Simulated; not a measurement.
Run, SrGaHRu

The input, for the program (plane waves, PAW):

```yaml
crystal:
  lattice:
    - [2.09683, 3.631815, 0.0]
    - [-2.09683, 3.631815, 0.0]
    - [0.0, 0.0, 5.009141]
  atoms:
    - { symbol: Sr, position: [0.0, 0.0, 0.0] }
    - { symbol: Ga, position: [0.6667, 0.6666, 0.5494] }
    - { symbol: H, position: [0.6667, 0.6666, 0.9031] }
    - { symbol: Ru, position: [0.3333, 0.3334, 0.4444] }
  symmetry: { tolerance: 0.0003 }
kpoints:
  mp_grid: { grid: [9, 9, 7], shift: [0, 0, 0] }
  band_path:
    path:
      - [0.0, 0.0, 0.0]
      - [0.49999997, 0.50000001, 0.0]
      - [0.33333331, 0.6666667, 0.0]
      - [0.0, 0.0, 0.0]
      - [0.0, 0.0, 0.5]
      - [0.49999997, 0.50000001, 0.5]
      - [0.33333331, 0.6666667, 0.5]
      - [0.0, 0.0, 0.5]
      - [0.49999997, 0.50000001, 0.5]
      - [0.49999997, 0.50000001, 0.0]
      - [0.33333331, 0.6666667, 0.5]
    npoints: 6
magnetization:
  spin_polarized: false
scf:
  occupations: { method: fermi_dirac }
  lower_state_search: "off"
  max_iter: 200
hamiltonian:
  pseudopotentials: { kind: paw }
  xc: pbe
basis:
  ecutwfc: 420
  fft_grid_basis: typed
output:
  forces: true
  stress: true
  eigenvalues: true
  bader: true
  populations: true
  elf: true
  write_potential: true
  volumetric_format: npy
  dos:
    e_range: [-12, 8]
    de: 0.05
    projected: { site_lists: { Ga: [Ga], H: [H], Ru: [Ru], Sr: [Sr] } }
checkpoint:
  read: saved_state
```

The run starts from an earlier solution of this cell. 

Parts of the output:

```
SCF iter   1: F=—  Δρ=2.41e-3  dr2=2.25e-3
SCF iter   2: F=—  Δρ=8.19e-4  dr2=3.25e-4
SCF iter   3: F=—  Δρ=2.10e-4  dr2=3.97e-5
SCF iter   4: F=—  Δρ=1.12e-4  dr2=6.21e-6
SCF iter   5: F=—  Δρ=5.40e-5  dr2=1.27e-6
SCF iter   6: F=—  Δρ=2.62e-5  dr2=4.66e-7
SCF iter   7: F=-13221.4580 eV  Δρ=9.92e-6  dr2=5.59e-8
Free energy (F): -13221.4580 eV
Harris-Foulkes:  -13221.4580 eV  (|F-HF|=4.18e-8)
Internal energy: -13221.3429 eV  (E = F + TS)
E sigma→0 (E₀):  -13221.4005 eV
Entropy (-TS):   -0.1150 eV (-28.758 meV/atom)
Fermi energy:    9.4312 eV
--- Per-component energies (eV) ---
  E_band       = -349.5735
  E_kinetic    = 893.0716
  E_local      = -5002.3617  (includes V_loc(G=0)·N_el)
  E_nonlocal   = 973.2414
  E_hartree    = 1964.7751
  E_xc         = -441.5035
  E_vxc        = -470.0465  (∫ρ·V_xc dr)
  E_paw        = -8144.2062  (= ΣΔE_a)
  E_vpaw       = -673.0152  (= ΣTr[D̂ρ^β])
  E_aug_tail   = -0.0015  (compensation charges beyond the density's cutoff)
  E_ewald      = -3464.3581
  E_smearing   = -0.1150  (= −TS)
--- Forces (eV/Å), atoms counted from 1 ---
  atom   1  Sr     0.0000     0.0000     0.0944
  atom   2  Ga     0.0000     0.0000     0.0225
  atom   3  H      0.0000     0.0000     0.0108
  atom   4  Ru     0.0000     0.0000    -0.1277
--- Stress (GPa, compression-positive) ---
       -1.1669       0.0000       0.0000
        0.0000      -1.1669       0.0000
        0.0000       0.0000       0.2360
  P = ⅓ Tr σ = -0.6993 GPa (-6.993 kbar)
--- Bader charges: 4 sites ---
  site symbol  charge [e]  shift [e]
     0     Sr      1.3393     0.0000
     1     Ga      0.1434     0.0004
     2      H     -0.5692     0.0006
     3     Ru     -0.9136     0.0002
```

Total energies depend on the potentials used, so only differences within one code and one set of settings carry meaning.

Origin: a known structure type with other elements, at an estimated volume, so it need not be a known compound.

Run time: the run behind this (4 atoms in its input) needed 68 s (wall time) on one thread (processor not recorded). The program was a development build.
